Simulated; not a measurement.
The elements of this relaxed trial crystal are hidden behind letters.

```
lattice vectors (Å)
   7.2030    0.0000    0.0000
   0.0000    3.6911    0.0000
  -2.5764    0.0000    9.3842
fractional positions
X 0.2938 0.2500 0.4991
X 0.7062 0.7500 0.5009
Z 0.1104 0.2500 0.1323
Z 0.8896 0.7500 0.8677
Q 0.7235 0.2500 0.0133
Q 0.5081 0.2500 0.3076
Q 0.0191 0.7500 0.3389
Q 0.2765 0.7500 0.9867
Q 0.4919 0.7500 0.6924
Q 0.9809 0.2500 0.6611
```

Method: DFT PBE, scalar-relativistic, plane waves, PAW. Settings of the last relaxation (10-atom cell): 420 eV, 6×8×4 k points, Gaussian smearing of 0.10 eV, no spin polarisation.

```
Space group                               : P2_1/m (No. 11)
Conventional cell                         : a = 7.203 Å, b = 3.691 Å, c = 9.731 Å, β = 105.4°
Volume per atom                           : 24.95 Å³
Density                                   : 6.97 g/cm³
Formation energy                          : −0.57 eV/atom
Gap on the 6×8×4 mesh of the 10-atom cell : 0 eV (a metal)
```

Energies are uncorrected and count from the elements' standard states at the same level.

Q: X is a d-block element of period 4, Z is a d-block element of period 5 and Q is a p-block element of period 5. Which elements are they?

A: X = Ti, Z = Nb, Q = Te, so the formula is TiNbTe3. Density times volume gives a mean mass of 6.97 × 24.95/1.6605 = 104.7 u per atom, and this set has 104.7 u. Around Ti lie 5 Te at 2.72–2.85 Å, 1 Te at 3.07 Å and 1 Nb at 3.46 Å; around Nb lie 6 Te at 2.72–2.93 Å, 2 Nb at 3.22 Å and 1 Ti at 3.46 Å; Te on its first site is surrounded by 3 Nb at 2.72–2.78 Å; 2 more sites not described. Other sets within the hints have nearly the same mass, so mass alone doesn't settle it; this one was computed.

Spin–orbit coupling, which can matter for Te, is left out. A later test with randomly moved atoms came back to the same energy, though modes that don't fit the test's cell weren't probed.

Wall time of the runs with 10 atoms in the input, where recorded: PBE single point, 2.5 min; PBE cell relaxation (2 runs), 2.3 to 7.1 min each. They ran on one thread of Intel Xeon Platinum 8488C (Sapphire Rapids). Launch command: `dft run input.yaml --threads 1 --pin off --max-ram 2560MiB --backend cpu --events-out ev --progress --plain --runs-dir out`. Each time covers all that its run computed. The hosts were shared with other jobs. The program was a development build.
